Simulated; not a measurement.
# ThN (CrB type): equation of state

The task here is to estimate one member of a computed series from the others.

Computed with an electronic-structure code (DFT PBE, scalar-relativistic, plane waves, PAW, unless a step's input says otherwise).

4 further runs of the same task are left out: 3 that didn't finish, 1 set aside as unsound or not needed.

## The structure to begin with

The structure is orthorhombic, space group Cmcm (No. 63). Conventional cell: a = 3.467 Å, b = 14.138 Å, c = 3.471 Å, α = 90.00°, β = 90.00°, γ = 90.00°. Th (site symmetry m2m) has 5 N at 2.37 to 2.50 Å as nearest neighbours. N (site symmetry m2m) is surrounded by 5 Th at 2.37 to 2.50 Å.

Structure file:

```cif
data_structure
_symmetry_space_group_name_H-M 'P 1'
_symmetry_Int_Tables_number 1
_cell_length_a 7.2785
_cell_length_b 7.2785
_cell_length_c 3.4706
_cell_angle_alpha 90.000
_cell_angle_beta 90.000
_cell_angle_gamma 152.441
_cell_volume 85.07
loop_
_atom_site_label
_atom_site_type_symbol
_atom_site_fract_x
_atom_site_fract_y
_atom_site_fract_z
_atom_site_occupancy
Th1 Th 0.85077 0.14923 0.25000 1
Th2 Th 0.14923 0.85077 0.75000 1
N1 N 0.68338 0.31662 0.25000 1
N2 N 0.31662 0.68338 0.75000 1
```

An earlier run at PBE left this cell at 21.267 Å³/atom and 0.01 GPa (10×10×10 mesh).

Volume factors to run: 0.980, 1.020, 0.960, 1.040, 1.070, 1.100, 0.945.

The first run:

Input file input.yaml:

```yaml
crystal:
  lattice:
    - [1.7220288119, -7.0216186163, 0.0]
    - [1.7220288119, 7.0216186163, 0.0]
    - [0.0, 0.0, 3.447310892]
  atoms:
    - { symbol: Th, position: [0.8507705658, 0.1492294342, 0.25] }
    - { symbol: Th, position: [0.1492294342, 0.8507705658, 0.75] }
    - { symbol: "N", position: [0.6833838903, 0.3166161097, 0.25] }
    - { symbol: "N", position: [0.3166161097, 0.6833838903, 0.75] }
basis:
  ecutwfc: 420
  ecutrho_ratio: 4
kpoints:
  mp_grid: { grid: [10, 10, 10] }
hamiltonian:
  xc: pbe
scf:
  occupations: { method: gaussian, width: 0.05 }
output:
  forces: true
  stress: true
  eigenvalues: true
relax:
  f_tol: 0.01
  max_steps: 40
  cell: { stress_tol: 0.1, fix: [volume] }
```

The run is started by

```
$ dft run input.yaml --threads 2 --pin off --max-ram 3072MiB --backend cpu --events-out ev --progress --plain --runs-dir out
```

Steps of the session up to this table: Volume × 0.980; At 1.020 of the relaxed volume; At 0.960 of the relaxed volume; Scaling the volume by 1.040; At 1.070 of the relaxed volume; Scaling the volume by 1.100; Scaling the volume by 0.945.

One table of the session follows, with a row left open; its other results are not shown here.

It belongs to the step «The fit». 

```
volume (Å³/atom)  energy (meV/atom)  pressure (GPa)
          20.097              11.28            3.25
          20.416               5.77            2.27
          20.841                  ?               ?
          21.267               0.00            0.01
          21.692               1.23           -0.94
          22.117               4.80           -1.73
          22.755              13.64           -2.63
          23.393              25.37           -3.23
```

Estimate the missing values for volume (Å³/atom) = 20.841.

Worked estimate for «energy (meV/atom)». A straight line through the neighbours (20.416, 5.77) and (21.267, 0.00) gives 5.77 + (0.00 − 5.77) × (20.841 − 20.416) / (21.267 − 20.416) = 2.89; a parabola fitted to 4 rows on both sides gives 1.43.

The run gave: energy (meV/atom): 1.37; pressure (GPa): 1.06. In «energy (meV/atom)» the line misses by +1.52 and the parabola by +0.06.

Wall-clock times with 4 atoms in the input, where recorded: PBE single point, 70 s; PBE fixed-volume relaxation (7 runs), 76 s to 2 min each. They ran on 2 threads of Arm Neoverse V1. Each time covers all that its run computed. The hosts were shared with other jobs. The program was a development build.
